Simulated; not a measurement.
# Na2S: input and output

input.yaml

```yaml
crystal:
  lattice:
    - [0.0, 3.222417, 3.222417]
    - [3.222417, 0.0, 3.222417]
    - [3.222417, 3.222417, 0.0]
  atoms:
    - { symbol: Na, position: [0.25, 0.25, 0.25] }
    - { symbol: Na, position: [0.75, 0.75, 0.75] }
    - { symbol: S, position: [0.0, 0.0, 0.0] }
  symmetry: { tolerance: 0.0003 }
kpoints:
  mp_grid: { grid: [3, 3, 3], shift: [0, 0, 0] }
magnetization:
  spin_polarized: false
scf:
  occupations: { method: fermi_dirac, width: 0.0586 }
hamiltonian:
  pseudopotentials: { kind: paw }
  xc: hse06
basis:
  ecutwfc: 420
  fft_grid_basis: typed
output:
  forces: true
  stress: true
  eigenvalues: true
  bader: true
  populations: true
  elf: true
  write_potential: true
  volumetric_format: npy
  dos:
    e_range: [-12, 8]
    de: 0.05
    projected: { site_lists: { Na: [Na], S: [S] } }
```

Parts of the output:

```
SCF iter   1: F=—  Δρ=6.46e-4  dr2=4.26e-4
SCF iter   2: F=-3878.0895 eV  Δρ=1.45e-4  dr2=2.00e-5  defer=1
SCF iter   1: F=—  Δρ=5.31e-3  dr2=1.10e-2
SCF iter   2: F=—  Δρ=1.26e-3  dr2=1.09e-3
SCF iter   3: F=—  Δρ=7.08e-4  dr2=2.55e-4
SCF iter   4: F=—  Δρ=1.46e-4  dr2=1.37e-5
SCF iter   5: F=-3879.1037 eV  Δρ=2.08e-5  dr2=8.41e-7
hybrid outer 1: dexx = +3.242e-3 eV, tail = 1.14e-5 eV
SCF iter   1: F=—  Δρ=5.42e-5  dr2=9.65e-7
SCF iter   2: F=—  Δρ=6.38e-6  dr2=2.85e-8
SCF iter   3: F=-3879.1036 eV  Δρ=5.11e-6  dr2=1.14e-8
hybrid outer 2: dexx = +1.320e-7 eV, tail = 2.76e-8 eV, Δε = 2.68e-3 eV (about 1.86e-4 eV left of the loop's levels)
Free energy (F): -3879.1036 eV
Frozen-core exchange: fock
Harris-Foulkes:  -3879.1036 eV  (|F-HF|=4.60e-9)
Internal energy: -3879.1036 eV  (E = F + TS)
E sigma→0 (E₀):  -3879.1036 eV
Fermi energy:    3.4707 eV
--- Per-component energies (eV) ---
  E_band       = -497.4848
  E_kinetic    = 351.1895
  E_local      = -2792.6255  (includes V_loc(G=0)·N_el)
  E_nonlocal   = 259.0784
  E_hartree    = 1012.5755
  E_xc         = -142.3537
  E_vxc        = -152.2221  (∫ρ·V_xc dr)
  E_exx        = -97.4234  (= α·E_x^exact, valence–valence)
  E_paw        = -1064.5073  (= ΣΔE_a)
  E_vpaw       = 6.7863  (= ΣTr[D̂ρ^β])
  E_aug_tail   =  0.0000  (compensation charges beyond the density's cutoff)
  E_ewald      = -1404.8759
  E_core_change = -0.1612  (= ΣΔE_core)
  E_smearing   =  0.0000  (= −TS)
--- Stress (GPa, compression-positive) ---
        1.2477       0.0000       0.0000
        0.0000       1.2477       0.0000
        0.0000       0.0000       1.2477
  P = ⅓ Tr σ = 1.2477 GPa (12.477 kbar)
--- Löwdin populations: 3 sites ---
  site symbol       q [e]
     0     Na      8.3466
     1     Na      8.3466
     2      S      7.2217
  spilling = 0.0035 (of n_electrons = 24.0000)
--- Bader charges: 3 sites ---
  site symbol  charge [e]  shift [e]
     0     Na      0.8232     0.0003
     1     Na      0.8232     0.0003
     2      S     -1.6464     0.0005
```

Origin: a known structure type with other elements, at an estimated volume, so it need not be a known compound. Caveats: the exchange threshold is loose for a stress; the SCF threshold is loose for a stress; hybrid functional on a coarse k mesh.

The run behind this (3 atoms in its input) took 16 s of wall time on 2 threads (processor not recorded). The program was a development build.
